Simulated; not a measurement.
RbAsSe$_{3}$ in the program, relaxation

Input:

```yaml
crystal:
  lattice:
    - [6.941181, 0.0, 0.0]
    - [-3.47059, 6.011243, 0.0]
    - [0.0, -4.007491, 7.295968]
  atoms:
    - { symbol: Rb, position: [0.16788, 0.33576, 0.50364] }
    - { symbol: Rb, position: [0.83212, 0.66424, 0.49636] }
    - { symbol: Se, position: [0.41104, 0.15724, 0.24522] }
    - { symbol: Se, position: [0.08798, 0.49902, 0.24522] }
    - { symbol: Se, position: [0.7462, 0.83418, 0.24522] }
    - { symbol: Se, position: [0.58896, 0.84276, 0.75478] }
    - { symbol: Se, position: [0.91202, 0.50098, 0.75478] }
    - { symbol: Se, position: [0.2538, 0.16582, 0.75478] }
    - { symbol: As, position: [0.44516, 0.89032, 0.33548] }
    - { symbol: As, position: [0.55484, 0.10968, 0.66452] }
  symmetry: { tolerance: 0.0003 }
kpoints:
  mp_grid: { grid: [4, 4, 4], shift: [0, 0, 0] }
magnetization:
  spin_polarized: false
scf:
  occupations: { method: gaussian, width: 0.1759 }
  lower_state_search: "off"
hamiltonian:
  pseudopotentials: { kind: paw }
  xc: r2scan
basis:
  ecutwfc: 500
  fft_grid_basis: typed
relax:
  max_steps: 60
  cell: { p_target: 0.0 }
  f_tol: 0.03
output:
  forces: true
  stress: true
  eigenvalues: true
  bader: true
  populations: true
  elf: true
  write_potential: true
  volumetric_format: npy
  dos:
    e_range: [-12, 8]
    de: 0.05
    projected: { site_lists: { As: [As], Rb: [Rb], Se: [Se] } }
  write_density: true
checkpoint:
  read: saved_state
```

Run with:

```bash
dft run input.yaml --threads 2 --pin off --max-ram 2560MiB --backend cpu --events-out ev --progress --plain --runs-dir out
```

Origin of the cell: a known structure type with other elements, at an estimated volume, so it need not be a known compound.

The saved state is a converged single point of the same cell.

Steps («new basis» is an SCF on plane waves selected anew at the same cell):

```tsv
step	ΔF (meV/atom)	max force component (eV/Å)	P (GPa)	volume (Å³)	SCF iterations	step was
1	0.0	1.821	4.78	304.43	6	accepted
2	-221.8	1.163	1.85	326.85	8	accepted
3	-298.3	0.588	1.31	342.56	8	accepted
4	-341.5	0.518	-0.07	349.15	8	accepted
5	-364.4	0.175	0.13	341.28	7	accepted
6	-397.9	0.194	-0.27	335.12	7	accepted
7	-412.6	0.282	-0.27	327.79	7	accepted
8	-404.1	0.498	0.65	325.64	7	rejected
9	-418.5	0.193	-0.12	326.71	10	accepted
10	-422.0	0.122	0.04	323.67	6	accepted
11	-424.5	0.055	0.14	320.40	7	accepted
12	-424.8	0.041	0.07	321.00	6	accepted
13	-424.9	0.016	-0.01	321.29	5	accepted
14	-425.4	0.048	-0.08	320.26	8	accepted
15	-418.6	0.841	-0.22	314.25	8	rejected
16	-426.5	0.073	-0.15	317.92	10	accepted
17	-428.1	0.112	0.08	314.58	7	accepted
18	-428.6	0.101	0.04	312.95	7	accepted
19	-429.5	0.094	0.16	313.22	6	accepted
20	-430.2	0.044	0.04	314.21	7	accepted
21	-429.7	0.267	-0.17	311.44	7	rejected
22	-430.6	0.071	0.05	312.14	10	accepted
23	-431.2	0.030	0.04	310.42	7	accepted
24	-431.6	0.062	-0.09	310.19	7	accepted
25	-431.9	0.059	-0.08	311.21	6	accepted
26	-432.0	0.004	0.06	309.68	5	accepted
27	-431.9	0.014	-0.02	310.64	7	accepted
28	-432.0	0.012	0.00	310.79	9	accepted
29	-433.9	0.012	0.08	310.79	7	new basis
30	-433.9	0.024	-0.08	311.21	7	accepted
31	-434.0	0.005	-0.01	311.05	6	accepted
32	-434.0	0.005	-0.01	311.05	5	new basis
```

Before:

Space group R-3 (No. 148); the run's cell has a = 6.941 Å, b = 6.941 Å, c = 8.324 Å, α = 114.64°, β = 90.00°, γ = 120.00°. Shortest distances: As–Se 2.38 Å, As–As 2.40 Å, Rb–Se 2.98 Å.

The relaxed structure.

Space group R-3 (No. 148); the run's cell has a = 8.555 Å, b = 8.555 Å, c = 6.963 Å, α = 127.91°, β = 90.00°, γ = 120.00°. Shortest distances: As–Se 2.38 Å, As–As 2.58 Å, Se–Se 3.01 Å, Rb–Se 3.58 Å.

```xyz
10
Lattice="8.5554 0.0000 0.0000 -4.2777 7.4092 0.0000 0.0000 -4.9395 4.9070" Properties=species:S:1:pos:R:3 pbc="T T T"
Rb    0.0000    0.0000    2.4471
Rb    4.2777    2.4697    2.4598
Se    2.8130   -0.7649    0.3705
Se   -0.7441    2.8186    0.3705
Se    2.2088    5.3555    0.3705
Se    1.4647    3.2346    4.5365
Se    5.0218   -0.3488    4.5365
Se    2.0689   -2.8858    4.5365
As    0.0000    4.9395    1.1613
As    4.2777   -2.4697    3.7456
```

* Free energy lowered by: 434.0 meV/atom
* Volume change: 2.18 %
* Final pressure: -0.01 GPa
* Relaxation steps listed: 32

Caveats: the k mesh is coarse if the cell is a metal; the relaxation held the start's symmetry, so the end may be a saddle point; wide smearing.

It ran for 3100 s of wall time on 2 CPU thread(s) of a shared host, from a saved density.
